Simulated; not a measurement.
Runs of the program on ZrS2. It takes space group P-6m2 (No. 187, hexagonal). The conventional cell has a = 4.275 Å, b = 4.275 Å, c = 3.609 Å, α = 90.00°, β = 90.00°, γ = 120.00°. Around Zr (site symmetry -6m2) lie 3 S at 2.47 Å. Around S (site symmetry -6m2) lie 3 Zr at 2.47 Å. S (site symmetry -6m2) has 6 S at 3.06 Å and 6 Zr at 3.06 Å as nearest neighbours. The cell was built by a generator and needn't be a form met in nature.

| screening (1/Å) | gap on the mesh (eV) | pressure (GPa) |
| --- | --- | --- |
| 0.2 | 0.55 | (c) |
| 0.15 | 0.66 | -2.3 |
| 0.4 | (b) | -1.6 |
| 0.3 | 0.40 | (a) |
| 0.1 | 0.79 | -2.3 |

Alike in all rows: task single point; level HSE06 form with a typed share of exact exchange; potentials or basis built-in PAW; no spin polarisation; cell as given; k mesh 4 × 4 × 4; cutoff (eV) 420; smearing fermi-dirac 0.05 eV; the mesh is coarse, so values aren't converged.

Problem. Fill in the values left out.

Solution. (a) -1.9; (b) 0.30; (c) -2.2.

Caveats: all runs use coarse meshes; the PAW data sets come from PBE, with cores solved anew for the run's functional, which leaves a small shift of forces and pressure; the thresholds are loose for stress.

A k mesh can miss the band edges, and the runs leave out spin-orbit coupling on Zr.

Run times: 5 timed runs behind this (inputs of 3 atoms) took 11 to 12 s of wall time each (median 11 s), on 2 threads of Arm Neoverse V2. Launch command: `dft run input.yaml --threads 2 --pin off --max-ram 5632MiB --backend cpu --events-out ev --progress --plain --runs-dir out`. The hosts were shared, and the program was a development build.
